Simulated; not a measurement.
## Magnetic orders of a CrC₅ cell

The calculation used DFT PBE, scalar-relativistic, plane waves, PAW. Cutoff 420 eV, Γ-centred meshes of about 0.25 Å⁻¹ or finer for metals and 0.3 Å⁻¹ for insulators (2π included), Gaussian smearing. Collinear spin where magnetic atoms keep a moment.

The cell below was relaxed from parallel moments. Cell and atoms were then relaxed again from each of the other starts listed; signs follow the order of the atoms, and wave vectors are in units of this cell's reciprocal vectors.

```
Cr C
1.0
     2.49494    0.00000    0.00000
    -1.24747    2.16068    0.00000
     0.00000    0.00000   22.54489
Cr C
2 10
Direct
  0.66667 0.33333 0.54597
  0.33333 0.66667 0.45403
  0.00000 0.00000 0.81380
  0.66667 0.33333 0.81378
  0.33333 0.66667 0.00001
  0.66667 0.33333 0.99999
  0.00000 0.00000 0.18620
  0.33333 0.66667 0.18621
  0.00000 0.00000 0.63343
  0.33333 0.66667 0.63299
  0.00000 0.00000 0.36657
  0.66667 0.33333 0.36701
```

#1. no spin polarisation
#2. opposed moments in the cell: ↑ ↓ · · · · · · · · · ·
#3. parallel moments

**Question.** Which order is lowest, and what are the energies and moments?

**Answer.** #2 and #3 end in one state (ferromagnetic moments up to 0.5 μB), which is level with #1 within the noise.

```json
{"start": "#2", "ends with": "ferromagnetic", "ΔE (meV/atom)": "0", "largest site moment (μB)": "0.48", "net moment (μB/atom)": "0.09", "V (Å³/atom)": "10.13", "gap on mesh (eV)": "0.00", "group": "P-3m1"}
{"start": "#3", "ends with": "ferromagnetic", "ΔE (meV/atom)": "0", "largest site moment (μB)": "0.48", "net moment (μB/atom)": "0.09", "V (Å³/atom)": "10.13", "gap on mesh (eV)": "0.00", "group": "P-3m1"}
{"start": "#1", "ends with": "no moments", "ΔE (meV/atom)": "2", "largest site moment (μB)": "0.00", "net moment (μB/atom)": "0.00", "V (Å³/atom)": "10.16", "gap on mesh (eV)": "0.00", "group": "P-3m1"}
```

Only these collinear orders were computed.

The k mesh leaves some 4 meV/atom of noise in the energy of each metallic cell. No dispersion correction is applied, so the spacing and binding between layers, chains or molecules are poorly described.

Run times: 3 of the runs behind this (PBE cell relaxation; inputs of 12 atoms) needed 75 s to 5 min of wall time each, on one thread of Intel Xeon 6975P-C (Granite Rapids). Launch command: `dft run input.yaml --threads 1 --pin off --max-ram 2560MiB --backend cpu --events-out ev --progress --plain --runs-dir out`. The hosts were shared, so the times are rough. The program was a development build.
